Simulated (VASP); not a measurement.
# KH in VASP 6.6.1, single-point calculation

INCAR

```
SIGMA = 0.02
GGA = PE
NSW = 0
LREAL = .FALSE.
IBRION = -1
NBANDS = 12
ISIF = 2
PREC = Accurate
NELM = 120
LCHARG = .FALSE.
EDIFF = 1E-7
ISMEAR = -1
ENCUT = 520
LWAVE = .FALSE.
NELECT = 9.98
LASPH = .FALSE.
```

KPOINTS

```
KPOINTS created by Atomic Simulation Environment
0
Gamma
8 8 8
0 0 0
```

POSCAR

```
K  H
 1.0000000000000000
     0.0000000000000000    3.0772219966000001    3.0772219966000001
     3.0772219966000001    0.0000000000000000    3.0772219966000001
     3.0772219966000001    3.0772219966000001    0.0000000000000000
 K   H
   1   1
Cartesian
  0.0000000000000000  0.0000000000000000  0.0000000000000000
  1.5386109983000000  1.5386109983000000  1.5386109983000000
```

The recommended PBE PAW datasets give the neutral cell 10 valence electrons.

Command

```
mpirun -np 1 vasp_std
```

Task: How does this run end, and what does it give?

Result: It converged. Results: pressure 0.2 GPa.

OSZICAR

```
N       E                     dE             d eps       ncg     rms          rms(c)
DAV:   1     0.504015088065E+02    0.50402E+02   -0.37966E+03   696   0.631E+02
DAV:   2    -0.320520130398E+01   -0.53607E+02   -0.52035E+02   808   0.194E+02
DAV:   3    -0.533629229895E+01   -0.21311E+01   -0.21241E+01  1052   0.300E+01
DAV:   4    -0.541518143994E+01   -0.78889E-01   -0.78835E-01   992   0.465E+00
DAV:   5    -0.541629675937E+01   -0.11153E-02   -0.11153E-02   964   0.520E-01    0.449E+00
DAV:   6    -0.477332441661E+01    0.64297E+00   -0.58189E-01   808   0.241E+00    0.281E+00
DAV:   7    -0.462947550962E+01    0.14385E+00   -0.66646E-01   848   0.239E+00    0.121E+00
DAV:   8    -0.465488893087E+01   -0.25413E-01   -0.63303E-02   808   0.103E+00    0.233E-01
DAV:   9    -0.465992342150E+01   -0.50345E-02   -0.11868E-02   848   0.445E-01    0.216E-01
DAV:  10    -0.466004245945E+01   -0.11904E-03   -0.72274E-04   984   0.126E-01    0.523E-02
DAV:  11    -0.466003379116E+01    0.86683E-05   -0.51952E-04   816   0.709E-02    0.197E-02
DAV:  12    -0.466003821140E+01   -0.44202E-05   -0.61870E-05   848   0.359E-02    0.606E-03
DAV:  13    -0.466003894620E+01   -0.73480E-06   -0.10696E-06   920   0.540E-03    0.422E-03
DAV:  14    -0.466003862414E+01    0.32207E-06   -0.90783E-07   836   0.487E-03    0.878E-04
DAV:  15    -0.466003861574E+01    0.83929E-08   -0.12753E-07   860   0.139E-03
   1 F= -.46600386E+01 E0= -.46593771E+01  d E =-.132311E-02
```

Standard output (part)

```
POSCAR found type information on POSCAR K H
 POSCAR found :  2 types and       2 ions
 LDA part: xc-table for (Slater+PW92), standard interpolation
 POSCAR, INCAR and KPOINTS ok, starting setup
 WAVECAR not read
 entering main loop
 the old and the new charge density differ
    0.449E+00
```

The cell is charged and sits in a uniform background.

On sound settings PBE gives a gap of 3.68 eV on its mesh and a pressure of 0.3 GPa for the intended cell.

Cost: the VASP run behind this (2 atoms in its input) took 25 s of wall time on one MPI rank of Intel Xeon Platinum 8488C. The host was shared with other jobs, which can slow a run.
